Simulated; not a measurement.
Start of a relaxation of CrSi6Mo2:

```xyz
9
Lattice="0.0000 4.1177 7.1115 2.3705 0.0000 7.1115 2.3705 4.1177 0.0000" Properties=species:S:1:pos:R:3 pbc="T T T"
Cr    0.0000    0.0000    0.0000
Si    2.3705    6.8600    9.4819
Si    2.3705    2.7424    7.1115
Si    2.3705    6.8600    4.7410
Si    2.3705    1.3753    9.4819
Si    2.3705    5.4930    7.1115
Si    2.3705    1.3753    4.7410
Mo    2.3705    4.1177    9.4819
Mo    2.3705    4.1177    4.7410
```

All numbers below come from DFT PBE, scalar-relativistic, plane waves, PAW. Cutoff 420 eV, Gaussian smearing, Γ-centred meshes. Cell and atoms relax first on a coarse mesh and then on a finer one. In between, the cell is made exact in the group found at 0.06 Å. In metals the finer mesh still leaves noise of several meV/atom or more. The steps can't lower the symmetry of their start. Collinear spin, starting moments Cr 3.0 μB; they died out on the coarse mesh, so the last step has no spin.

A guess keeps its type if space group and coordination stay and the shape of the cell changes little (axis ratios within about 15 %, angles within 6°); the volume may change.

Question: Does this structure survive the relaxation?

Answer: It keeps its type. The symmetry stays Fmmm (No. 69). The volume per atom shrinks by 15.1 %, from 15.4 to 13.1 Å³. The shortest distance goes from 2.74 Å (Si–Si) to 2.55 Å (Cr–Si and Si–Si). Counting neighbours within 15 % of an atom's shortest distance, the start has Cr 10, Mo 10, Si 10 and the end Cr 10, Mo 10, Si 10.

The last run used a 10×10×10 mesh for its 9-atom cell and Gaussian smearing of 0.10 eV. Trial moments died out on the coarse mesh, so the last step has no spin; another magnetic start might hold. A later test with randomly moved atoms came back to the same energy, though modes that don't fit the test's cell weren't probed.

Wall time of the runs with 9 atoms in the input, where recorded: PBE single point, 14 s; PBE cell relaxation (2 runs), 53 to 78 s each. They ran on 4 threads of Intel Xeon at 2.7 GHz. Launch command: `dft run input.yaml --threads 4 --pin off --max-ram 8192MiB --backend cpu --events-out ev --progress --plain --runs-dir out`. This isn't a like-for-like benchmark. The hosts were shared, and the program was a development build.
